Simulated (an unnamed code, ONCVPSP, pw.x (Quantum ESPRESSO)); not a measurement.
From atom to crystal: ONCV potential for Li

| Quantity | Value |
| --- | --- |
| Element | lithium |
| Generator | ONCVPSP 4.0.1 |
| Type | optimised norm-conserving Vanderbilt (ONCV) |
| Functional | PBE |
| Relativity | scalar-relativistic |
| Frozen core | none |
| Valence charge | 3 |
| Reference configuration | 1s2 2s1 |
| Partial waves | 1s+2s: rc 1.25 bohr, ncon 3, nbas 8, qcut 9.5 1/bohr, 2 projectors; p scattering state at 0.24 Ha: rc 1.15 bohr, ncon 5, nbas 8, qcut 7 1/bohr, 2 projectors, debl 3.8 Ha |
| Local potential | polynomial inside 1.05 bohr (lpopt 3, dvloc0 0 Ha) |
| Core correction | none |

Atomic tests: cutoffs needed: 31 Ha and 37 Ha (the cutoffs (Ha) at which the residual kinetic energy of the hardest occupied pseudo-wave falls to 1 and 0.1 mHa per electron); ghost test: no bound ghost flagged; no localised positive-energy state flagged; largest excitation error: +1312 meV (all-electron minus pseudo) for 1s1 2s1, out of 4 test configurations.

Crystal test: sc Li in pw.x 7.5, no spin, 12³ k-points, Fermi–Dirac smearing 0.01 Ry, cutoffs 90/360 Ry. The reference is all-electron LAPW (unnamed code) with the same functional, mesh and smearing; V0 and B0 come from Birch–Murnaghan fits to the pressures at five volumes. Errors are pseudo minus all-electron; Δ is the rms difference of the E(V) curves that follow from these fits, minima aligned, over ±6 % about the mean V0. Mesh and smearing are coarse, so the numbers serve the comparison and aren't converged zero-temperature values; the lattice is a test structure that the element need not adopt.

All-electron: a0 = 2.736 Å (V0 = 20.48 Å³/atom), B0 = 12.1 GPa.

Question: How far does the potential miss the all-electron equation of state?

Answer: mean pressure error (GPa): +0.00; a0 (Å): 2.736; a0 error (%): +0.01; B0 error (%): +0.2; Δ (meV/atom): 0.0.

| V (Å³/atom) | P all-electron (GPa) | P pseudo (GPa) |
| --- | --- | --- |
| 19.559 | 0.60 | 0.61 |
| 20.073 | 0.25 | 0.26 |
| 20.588 | -0.06 | -0.06 |
| 21.103 | -0.34 | -0.34 |
| 21.617 | -0.60 | -0.59 |

Question: At the middle volume, how do free energy and pressure move when the wave cutoff is lowered (ecutrho kept at four times it)?

Answer:

```csv
cutoff (Ry),shift of F (meV/atom),shift of P (GPa)
40,+1931.6,-50.31
54,+270.2,-11.79
72,+9.3,-0.78
```

The run at the middle volume (84 k-points, 5 iterations) took about 5 s on one core of a shared host (Intel(R) Xeon(R) 6975P-C, 192 threads, 378 GiB, load 58).
